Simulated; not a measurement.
An input:

```yaml
crystal:
  lattice:
    - [3.9076662895, 0.0, 0.0]
    - [-1.9538331448, 3.3841382762, 0.0]
    - [0.0, 0.0, 6.4165571344]
  atoms:
    - { symbol: Ca, position: [0.3333333333, 0.6666666667, 0.25] }
    - { symbol: Ca, position: [0.6666666667, 0.3333333333, 0.75] }
hamiltonian:
  xc: revpbe
  pseudopotentials:
    kind: paw
    paw:
      Ca: "pseudopotentials/Ca.paw"
basis:
  ecutwfc: 420
  fft_grid_basis: typed
kpoints:
  mp_grid: { grid: [10, 10, 6], shift: [0, 0, 0] }
magnetization:
  spin_polarized: false
scf:
  occupations: { method: fermi_dirac, width: 0.1 }
  lower_state_search: "off"
output:
  stress: true
```

Output

```
Engine: dft, aarch64-unknown-linux-gnu
Pseudopotentials: kind: paw
Pseudopotential: Ca, paw, valence charge 10, recommended cutoff 420 eV (normal) 
Functional definition: revPBE
  parameter kappa = 1.245
  parameter beta = 0.06672455060314922
  exchange = pbe_x(kappa = kappa, mu = beta*pi^2/3)
  correlation = pbe_c(beta = beta)
Crystal: 2 atoms, lattice volume = 84.853 Å³
Basis set: ecut = 420 eV, 1689 PW (Γ)
Bands: 14, of which v1, the nominal top of the filled ones, is band 10 counted from 1 (9 counted from 0)
Symmetry: 24 space group operations
Space group: P63/mmc (ITA 194), of the structure as read, at distance tolerance 4.4e-5 Å
k-points: 56 of 600
Non-local potential: Ca, projectors of the file, l = 0: 3, l = 1: 2, l = 2: 2
PAW form: soft (Blöchl's): semilocal exchange-correlation on the pseudo side does not see the compensation charge
PAW frozen core: Ca, regenerated for the run's functional, and the local potential with it (the file was generated under x = pbe(κ = 0.804, μ = 0.2195149727645171), c = pbe(β = 0.06672455060314922))
PAW one-centre angular grid: Ca, 110 points (default); XC on 64 Gauss nodes
Initial density: superposition of atomic densities (neutral atoms: chi_scale 0, normalization atom), corrected by the library's trained network
Initial wavefunctions: pseudopotential atomic-orbital guess
Functional: x = revpbe(κ = 1.245, μ = 0.2195149727645171), c = pbe(β = 0.06672455060314922)
SCF iter   1: F=—  HF=-3639.987609 eV  |F-HF|=—  |Δ(HF+E_count)|=         —  Δρ=1.68e-3  dr2=3.69e-3  ethr=1.77e-3  ⟨swp⟩=7.0  Hψ=5053  notcnv=0
SCF iter   2: F=—  HF=-3639.988692 eV  |F-HF|=—  |Δ(HF+E_count)|=   1.08e-3  Δρ=1.08e-3  dr2=1.68e-3  ethr=1.84e-5  ⟨swp⟩=1.2  Hψ=1253  notcnv=0
SCF iter   3: F=—  HF=-3639.988934 eV  |F-HF|=—  |Δ(HF+E_count)|=   2.42e-4  Δρ=2.21e-4  dr2=8.33e-5  ethr=8.40e-6  ⟨swp⟩=1.9  Hψ=886  notcnv=0
SCF iter   4: F=—  HF=-3639.988918 eV  |F-HF|=—  |Δ(HF+E_count)|=   1.55e-5  Δρ=7.27e-5  dr2=2.84e-6  ethr=4.16e-7  ⟨swp⟩=1.9  Hψ=908  notcnv=0
iter 5 did not close the SCF: its close was put off for the readings that it lacked (scf_convergence_deferred on its scf_iter line)
SCF iter   5: F=-3639.988921 eV  HF=-3639.988921 eV  |F-HF|=2.79e-8  |Δ(HF+E_count)|=   2.80e-6  Δρ=7.44e-6  dr2=3.34e-8  ethr=1.42e-8  ⟨swp⟩=2.2  Hψ=1095  notcnv=0
SCF iter   6: F=-3639.988921 eV  HF=-3639.988921 eV  |F-HF|=2.23e-9  |Δ(HF+E_count)|=   4.36e-8  Δρ=1.76e-6  dr2=1.72e-9  ethr=1.67e-10  ⟨swp⟩=2.4  Hψ=2919  notcnv=0
SCF 1 converged in 6 iterations: F = -3639.988921 eV  dr2 = 1.72e-9
SCF converged after 6 iterations
Free energy (F): -3639.988921 eV
Harris-Foulkes:  -3639.988921 eV  (|F-HF|=2.23e-9)
Internal energy: -3639.904298 eV  (E = F + TS)
E sigma→0 (E₀):  -3639.946609 eV
Entropy (-TS):   -0.084624 eV (-42.312 meV/atom)
Fermi energy:    5.030021 eV
--- Per-component energies (eV) ---
  E_band       = -350.394176
  E_kinetic    = 551.468359
  E_local      = -1699.703097  (includes V_loc(G=0)·N_el)
  E_nonlocal   = 125.697706
  E_hartree    = 569.641326
  E_xc         = -272.756303
  E_vxc        = -339.068927  (∫ρ·V_xc dr)
  E_paw        = -1721.762146  (= ΣΔE_a)
  E_vpaw       = -128.071437  (= ΣTr[D̂ρ^β])
  E_aug_tail   = -0.000013  (compensation charges beyond the density's cutoff)
  E_ewald      = -1192.415314
  E_core_change = -0.074816  (= ΣΔE_core)
  E_smearing   = -0.084624  (= −TS)
  E_closure    = 0.000000  (closes the sum)
  Σ components = -3639.988921   (vs F -3639.988921, Δ=0.00e0)
--- Stress (GPa, compression-positive) ---
        0.699380      -0.000000       0.000000
        0.000000       0.699380       0.000000
        0.000000       0.000000       0.755007
  P = ⅓ Tr σ = 0.7179 GPa (7.179 kbar)
```

Time and hardware: the revPBE equation of state behind this (2 atoms in its input) needed 1.2 s of wall time on 2 threads (processor not recorded). The program was a development build.
